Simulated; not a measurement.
GeFBr, SnFBr, PbFBr: one prototype (Janus 1T monolayer), with Ge, Sn, Pb on the same site. Each was relaxed with r2SCAN, and the gaps are read on those cells (d direct, i indirect). Computed values alone, no measurements; non-magnetic cells, some hypothetical.

```csv
compound,a (Å),"gap, PBE (eV)","gap, r2SCAN (eV)","gap, HSE06 (eV)"
GeFBr,3.772,3.07 i (K → Γ),3.42 i (K → Γ),4.08 i (K → Γ)
SnFBr,4.061,2.75 i (K → Γ),3.08 i (K → Γ),3.63 i (K → Γ)
PbFBr,4.137,3.44 i (K → Γ),3.89 i (K → Γ),4.43 i (K–Γ (0.50) → Γ)
```

From GeFBr to SnFBr, a changes by +0.289 Å and the HSE06 gap by -0.45 eV. From SnFBr to PbFBr, a changes by +0.075 Å and the HSE06 gap by +0.80 eV.

No spin-orbit coupling is included; it can move band edges with weight on the heavy atoms by tenths of an eV.

The meshes of the hybrids are coarse, so their gaps aren't converged to the digits shown.

For some runs the program warns that the potential is rough where the density is thin, which bears on the empty states there.

Timing: 15 timed runs behind this (inputs of 3 atoms) took 3.6 s to 8 min of wall time each (median 27 s), on 4 threads of various Arm Neoverse and Intel Xeon processors. The hosts were shared with other jobs. The program was a development build.
